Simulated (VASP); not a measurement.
# VN in VASP: work function with PBE

Aim: the work function of VN with PBE.

Everything below comes from runs of VASP 6.6.1. Logs are shortened: lines on timing, memory, paths and dates and some standing lists are left out, and cuts for length are marked.

## 1. The slab as given

The cell holds a slab with vacuum, 12 atoms: a = 2.912 Å, b = 2.912 Å, c = 24.297 Å, α = 90.00°, β = 90.00°, γ = 90.00°.

The cell was built by a generator and needn't be a form met in nature.

## 2. Work function, PBE

The input, INCAR:

```
SYSTEM = VN
ALGO = Normal
DIPOL = 0.5 0.5 0.500
EDIFF = 1E-6
ENCUT = 520
GGA = PE
IDIPOL = 3
ISIF = 2
ISMEAR = 1
KPAR = 4
LASPH = .TRUE.
LCHARG = .TRUE.
LDIPOL = .TRUE.
LREAL = .FALSE.
LVACPOTAV = .TRUE.
LVHAR = .TRUE.
LWAVE = .FALSE.
NELM = 100
PREC = Accurate
SIGMA = 0.1
```

The input, KPOINTS:

```
k-points
0
G
  13 13 1
  0 0 0
```

The input, POSCAR:

```
VN
1.0
    2.9124880100      0.0000000000      0.0000000000
    0.0000000000      2.9124880100      0.0000000000
    0.0000000000      0.0000000000     24.2972000000
V N
6 6
Direct
    0.0000000000      0.0000000000      0.2880990400
    0.5000000000      0.5000000000      0.3728594200
    0.0000000000      0.0000000000      0.4576198100
    0.5000000000      0.5000000000      0.5423801900
    0.0000000000      0.0000000000      0.6271405800
    0.5000000000      0.5000000000      0.7119009600
    0.5000000000      0.5000000000      0.2880990400
    0.0000000000      0.0000000000      0.3728594200
    0.5000000000      0.5000000000      0.4576198100
    0.0000000000      0.0000000000      0.5423801900
    0.5000000000      0.5000000000      0.6271405800
    0.0000000000      0.0000000000      0.7119009600
```

Potentials or basis: VASP PAW PBE potentials, release 64 (V_sv, N).

Launch:

```bash
$ cat potpaw_PBE.64/V_sv/POTCAR potpaw_PBE.64/N/POTCAR > POTCAR
$ mpirun -np 4 vasp_std > vasp.out
```

OUTCAR:

```text
SYSTEM = VN
   EDIFF = 1E-6
   ENCUT = 520
   GGA = PE
   ISIF = 2
   ISMEAR = 1
   LASPH = .TRUE.
   LREAL = .FALSE.
   NELM = 100
   PREC = Accurate

 ion  position               nearest neighbor table
   1  0.000  0.000  0.288-   8 2.06   7 2.06   7 2.06   7 2.06   7 2.06   2 2.91   2 2.91   2 2.91
                             2 2.91
   2  0.500  0.500  0.373-   7 2.06   8 2.06   8 2.06   8 2.06   8 2.06   9 2.06   1 2.91   1 2.91
                             1 2.91   1 2.91   3 2.91   3 2.91   3 2.91   3 2.91
   3  0.000  0.000  0.458-  10 2.06   9 2.06   9 2.06   9 2.06   9 2.06   8 2.06   4 2.91   4 2.91
                             4 2.91   4 2.91   2 2.91   2 2.91   2 2.91   2 2.91
   4  0.500  0.500  0.542-   9 2.06  10 2.06  10 2.06  10 2.06  10 2.06  11 2.06   3 2.91   3 2.91
                             3 2.91   3 2.91   5 2.91   5 2.91   5 2.91   5 2.91
   5  0.000  0.000  0.627-  12 2.06  11 2.06  11 2.06  11 2.06  11 2.06  10 2.06   6 2.91   6 2.91
                             6 2.91   6 2.91   4 2.91   4 2.91   4 2.91   4 2.91
   6  0.500  0.500  0.712-  11 2.06  12 2.06  12 2.06  12 2.06  12 2.06   5 2.91   5 2.91   5 2.91
                             5 2.91
   7  0.500  0.500  0.288-   2 2.06   1 2.06   1 2.06   1 2.06   1 2.06
   8  0.000  0.000  0.373-   1 2.06   2 2.06   2 2.06   2 2.06   2 2.06   3 2.06
   9  0.500  0.500  0.458-   4 2.06   3 2.06   3 2.06   3 2.06   3 2.06   2 2.06
  10  0.000  0.000  0.542-   3 2.06   4 2.06   4 2.06   4 2.06   4 2.06   5 2.06
  11  0.500  0.500  0.627-   6 2.06   5 2.06   5 2.06   5 2.06   5 2.06   4 2.06
  12  0.000  0.000  0.712-   5 2.06   6 2.06   6 2.06   6 2.06   6 2.06

  LATTYP: Found a simple tetragonal cell.
 ALAT       =     2.9124880100
 C/A-ratio  =     8.3424206097

  Lattice vectors:

 A1 = (   2.9124880100,   0.0000000000,   0.0000000000)
 A2 = (   0.0000000000,   2.9124880100,   0.0000000000)
 A3 = (   0.0000000000,   0.0000000000,  24.2972000000)

Analysis of symmetry for initial positions (statically):
=====================================================================
 Subroutine PRICEL returns:
 Original cell was already a primitive cell.

 Routine SETGRP: Setting up the symmetry group for a
 simple tetragonal supercell.

 Subroutine GETGRP returns: Found 16 space group operations
 (whereof  8 operations were pure point group operations)
 out of a pool of 16 trial point group operations.

The static configuration has the point symmetry C_4v.
 The point group associated with its full space group is D_4h.

Analysis of symmetry for dynamics (positions and initial velocities):
=====================================================================
 Subroutine PRICEL returns:
 Original cell was already a primitive cell.

 Routine SETGRP: Setting up the symmetry group for a
 simple tetragonal supercell.

 Subroutine GETGRP returns: Found 16 space group operations
 (whereof  8 operations were pure point group operations)
 out of a pool of 16 trial point group operations.

The dynamic configuration has the point symmetry C_4v.
 The point group associated with its full space group is D_4h.

 Subroutine INISYM returns: Found 16 space group operations
 (whereof  8 operations are pure point group operations),
 and found     1 'primitive' translations

----------------------------------------------------------------------------------------

                                     Primitive cell

  volume of cell :     206.1031

  direct lattice vectors                    reciprocal lattice vectors
     2.912488010  0.000000000  0.000000000     0.343349053  0.000000000  0.000000000
     0.000000000  2.912488010  0.000000000     0.000000000  0.343349053  0.000000000
     0.000000000  0.000000000 24.297200000     0.000000000  0.000000000  0.041157006

  length of vectors
     2.912488010  2.912488010 24.297200000     0.343349053  0.343349053  0.041157006

  position of ions in fractional coordinates (direct lattice)
     0.000000000  0.000000000  0.288099040
     0.500000000  0.500000000  0.372859420
     0.000000000  0.000000000  0.457619810
     0.500000000  0.500000000  0.542380190
     0.000000000  0.000000000  0.627140580
     0.500000000  0.500000000  0.711900960
     0.500000000  0.500000000  0.288099040
     0.000000000  0.000000000  0.372859420
     0.500000000  0.500000000  0.457619810
     0.000000000  0.000000000  0.542380190
     0.500000000  0.500000000  0.627140580
     0.000000000  0.000000000  0.711900960

  ion indices of the primitive-cell ions
   primitive index   ion index
                 1           1
                 2           2
                 3           3
                 4           4
                 5           5
                 6           6
                 7           7
                 8           8
                 9           9
                10          10
                11          11
                12          12

----------------------------------------------------------------------------------------

 KPOINTS: k-points

Automatic generation of k-mesh.
 Grid dimensions read from file:
 generate k-points for:   13   13    1

 Generating k-lattice:

  Cartesian coordinates                     Fractional coordinates (reciprocal lattice)
     0.026411466  0.000000000  0.000000000     0.076923077  0.000000000  0.000000000
     0.000000000  0.026411466  0.000000000     0.000000000  0.076923077  0.000000000
     0.000000000  0.000000000  0.041157006     0.000000000  0.000000000  1.000000000

  Length of vectors
     0.026411466  0.026411466  0.041157006

  Shift w.r.t. Gamma in fractional coordinates (k-lattice)
     0.000000000  0.000000000  0.000000000

 Subroutine IBZKPT returns following result:
 ===========================================

 Found     28 irreducible k-points:

 Following reciprocal coordinates:
            Coordinates               Weight
  0.000000  0.000000  0.000000      1.000000
  0.076923  0.000000  0.000000      4.000000
  0.153846  0.000000  0.000000      4.000000
  0.230769  0.000000  0.000000      4.000000
  0.307692  0.000000  0.000000      4.000000
  0.384615  0.000000  0.000000      4.000000
[... 16 lines left out ...]
  0.307692  0.307692  0.000000      4.000000
  0.384615  0.307692  0.000000      8.000000
 [... further k-points ...]
   k-points           NKPTS =     28   k-points in BZ     NKDIM =     28   number of bands    NBANDS=     64
   number of dos      NEDOS =    301   number of ions     NIONS =     12
   total plane-waves  NPLWV = 110592
   dimension x,y,z NGX =    24 NGY =   24 NGZ =  192
   dimension x,y,z NGXF=    48 NGYF=   48 NGZF=  384
   ions per type =               6   6
   NGX,Y,Z   is equivalent  to a cutoff of  13.70, 13.70, 13.14 a.u.
   NGXF,Y,Z  is equivalent  to a cutoff of  27.40, 27.40, 26.27 a.u.
 SYSTEM =  VN
   PREC   = accura    normal or accurate (medium, high low for compatibility)
   ISTART =      0    job   : 0-new  1-cont  2-samecut
   ICHARG =      2    charge: 1-file 2-atom 10-const
   ISPIN  =      1    spin polarized calculation?
   LNONCOLLINEAR =      F non collinear calculations
   LSORBIT =      F    spin-orbit coupling
   LASPH  =      T    aspherical Exc in radial PAW
   ENCUT  =  520.0 eV  38.22 Ry    6.18 a.u.   5.42  5.42 45.18*2*pi/ulx,y,z
   NELM   =    100;   NELMIN=  2; NELMDL= -5     # of ELM steps
   EDIFF  = 0.1E-05   stopping-criterion for ELM
   LREAL  =      F    real-space projection
[... 7 lines left out ...]
   TEBEG  =    0.0;   TEEND  =   0.0 temperature during run
   PSTRESS=    0.0 pullay stress
   NELECT =     108.0000    total number of electrons
   NUPDOWN=      -1.0000    fix difference up-down
   EMIN   =  10.00;   EMAX   =-10.00  energy-range for DOS
   EFERMI =   0.00;   METHOD = LEGACY
   ISMEAR =     1;   SIGMA  =   0.10  broadening in eV -4-tet -1-fermi 0-gaus
   EFERMI_NEDOS =   21; number of points for ismear=-14 and -15
   IALGO  =     38    algorithm
   IMIX   =      4    mixing-type and parameters
     AMIX     =   0.40;   BMIX     =  1.00
     AMIX_MAG =   1.60;   BMIX_MAG =  1.00
  volume/ion in A,a.u.               =      17.18       115.90
  Fermi-wavevector in a.u.,A,eV,Ry     =   1.319840  2.494136 23.701040  1.741977
  Thomas-Fermi vector in A             =   2.449709
   LORBIT       =      0    0 simple, 1 ext, 2 COOP (PROOUT), +10 PAW based schemes
   GGA     = PE    functional components
   LHFCALC =     F    Hartree Fock is set to
   AEXX    =    0.0000 exact exchange contribution
   IVDW    =     0    specifies the selected vdW correction
   LEPSILON=     F    determine dielectric tensor
   LRPA    =     F    only Hartree local field effects (RPA)
 non-spin polarized calculation
 Methfessel and Paxton  Order N= 1 SIGMA  =   0.10
  energy-cutoff  :      520.00
  volume of cell :      206.10
 maximum number of plane-waves:      5611
 NGX is ok and might be reduce to    24
   NGX = 11   NGY = 11   NGZ = 91

 dipolmoment           0.000000      0.000000     -0.000000 electrons x Angstroem

 number of electron     108.0000021 magnetization

 dipolmoment           0.000000      0.000000      0.000000 electrons x Angstroem

 Free energy of the ion-electron system (eV)
  ---------------------------------------------------
  ext. energy  EPLUGINS =         0.00000000
  ---------------------------------------------------
  free energy    TOTEN  =      -114.43329599 eV

  energy without entropy =     -114.43783316  energy(sigma->0) =     -114.43480838

 E-fermi :   4.4463     XC(G=0):  -7.7552

 val. band max:        4.4450087026   @ k =   0.0000   0.0000   0.0000
 cond. band min:       4.4714064264   @ k =   0.3077   0.1538   0.0000
 fundamental gap:      0.0263977238
 Fermi energy:         4.4462750943

 k-point     1 :       0.0000    0.0000    0.0000
  band No.  band energies     occupation
      1     -60.9666      2.00000
      2     -60.9232      2.00000
      3     -60.8780      2.00000
      4     -60.8738      2.00000
      5     -60.8306      2.00000
      6     -60.8294      2.00000
[... 1597 lines left out ...]
     63       5.7134     -0.00000
     64       5.7163     -0.00000

 [... further k-points ...]
[... 5 lines left out ...]
  --------------------------------------------------------------------------------------
  -------------------------------------------------------------------------------------
  Total       -5.9983844     -5.9983844     -3.3368905      0.0000000     -0.0000000      0.0000000
  in kB      -46.6294566    -46.6294566    -25.9398835      0.0000000     -0.0000000      0.0000000
  external PRESSURE =     -39.7329322 kB  Pullay stress =       0.0000000 kB

 VOLUME and BASIS-vectors are now :
 -----------------------------------------------------------------------------
  energy-cutoff  :      520.00
  volume of cell :      206.10
      direct lattice vectors                 reciprocal lattice vectors
     2.912488010  0.000000000  0.000000000     0.343349053  0.000000000  0.000000000
     0.000000000  2.912488010  0.000000000     0.000000000  0.343349053  0.000000000
     0.000000000  0.000000000 24.297200000     0.000000000  0.000000000  0.041157006

 POSITION                                       TOTAL-FORCE (eV/Angst)
 -----------------------------------------------------------------------------------
      0.00000      0.00000      7.00000         0.000000     -0.000000      2.510488
      1.45624      1.45624      9.05944        -0.000000     -0.000000     -0.368404
      0.00000      0.00000     11.11888        -0.000000      0.000000      0.570278
      1.45624      1.45624     13.17832        -0.000000     -0.000000     -0.570278
      0.00000      0.00000     15.23776        -0.000000      0.000000      0.368404
      1.45624      1.45624     17.29720        -0.000000     -0.000000     -2.510488
      1.45624      1.45624      7.00000        -0.000000     -0.000000     -1.517728
      0.00000      0.00000      9.05944        -0.000000     -0.000000     -0.998606
      1.45624      1.45624     11.11888        -0.000000     -0.000000      0.127539
      0.00000      0.00000     13.17832        -0.000000     -0.000000     -0.127539
      1.45624      1.45624     15.23776         0.000000      0.000000      0.998606
      0.00000      0.00000     17.29720        -0.000000      0.000000      1.517728
 -----------------------------------------------------------------------------------
    total drift:                                0.000000     -0.000000      0.000000

  FREE ENERGIE OF THE ION-ELECTRON SYSTEM (eV)
  ---------------------------------------------------
  free  energy   TOTEN  =      -114.4332959944 eV

  energy  without entropy=     -114.4378331576  energy(sigma->0) =     -114.43480838

 vacuum level on the upper side and lower side of the slab         7.804         7.804
```

Wall time 2.5 min (4 MPI ranks of Intel Xeon Platinum 8488C (Sapphire Rapids), shared host); peak memory 0.48 GiB.

Results:

```yaml
Free_energy: -114.4333 eV
Largest_force: 2.510 eV/Å
Band_gap_on_the_k_mesh: none (metal or under the smearing width)
Work_function_of_the_upper_face: 3.36 eV
Work_function_of_the_lower_face: 3.36 eV
```

Forces on the atoms (eV/Å):
```
V    0.000  0.000  2.510
V    0.000  0.000 -0.368
V    0.000  0.000  0.570
V    0.000  0.000 -0.570
V    0.000  0.000  0.368
V    0.000  0.000 -2.510
N    0.000  0.000 -1.518
N    0.000  0.000 -0.999
N    0.000  0.000  0.128
N    0.000  0.000 -0.128
N    0.000  0.000  0.999
N    0.000  0.000  1.518
```

Caveat: the run has no spin polarisation.
